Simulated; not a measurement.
Level of theory: DFT PBE, scalar-relativistic, plane waves, PAW. Settings: cutoff 420 eV, Γ-centred meshes spaced at most about 0.3 Å⁻¹, and about 0.25 Å⁻¹ or finer for metals (2π included), Gaussian smearing. No spin polarisation in the final relaxations.

All energies are static (0 K, no zero-point motion).

Two forms of Li3Pb were relaxed alike.

A. Space group R-3c (No. 167), trigonal, a = 8.029 Å, c = 8.187 Å. Li has 4 Li at 2.73–2.83 Å, 4 Pb at 3.00–3.04 Å and 4 Li at 3.22 Å; around Pb lie 12 Li at 3.00–3.04 Å.

B. Space group Pm-3n (No. 223), cubic, a = 5.371 Å. Around Li lie 2 Li at 2.69 Å, 4 Pb at 3.00 Å and 8 Li at 3.29 Å; Pb has 12 Li at 3.00 Å.

Problem. Which is lower in energy, and by how much?

Solution. A is lower, by 12 meV/atom. A has space group R-3c (No. 167), 19.0 Å³/atom and no gap on its mesh; B has the A15 type, space group Pm-3n (No. 223), 19.4 Å³/atom and no gap. Counting all near atoms (those within 1.25 times the shortest distance at each site; a plus sign parts nearer from farther groups), A has Li 12, Pb 12 and B has Li 2+12, Pb 12. Both come from invented guesses. The part of the Crystallography Open Database at hand lists Li3Pb in space group No. 225, which no cell shown has.

For metals, differences of a few meV/atom aren't resolved. These runs have no spin–orbit coupling, which can matter for Pb. Cells relaxed within their symmetry can be saddle points. The R-3c cell of Li3Pb came from shaking the Pm-3n one.

Of two of the runs behind this (PBE cell relaxation; inputs of 8 atoms), the shorter needed 32 s of wall time and the longer 37 s, on one thread of Arm Neoverse V1. Launch command: `dft run input.yaml --threads 1 --pin off --max-ram 2048MiB --backend cpu --events-out ev --progress --plain --runs-dir out`. The hosts were shared with other jobs. The program was a development build.
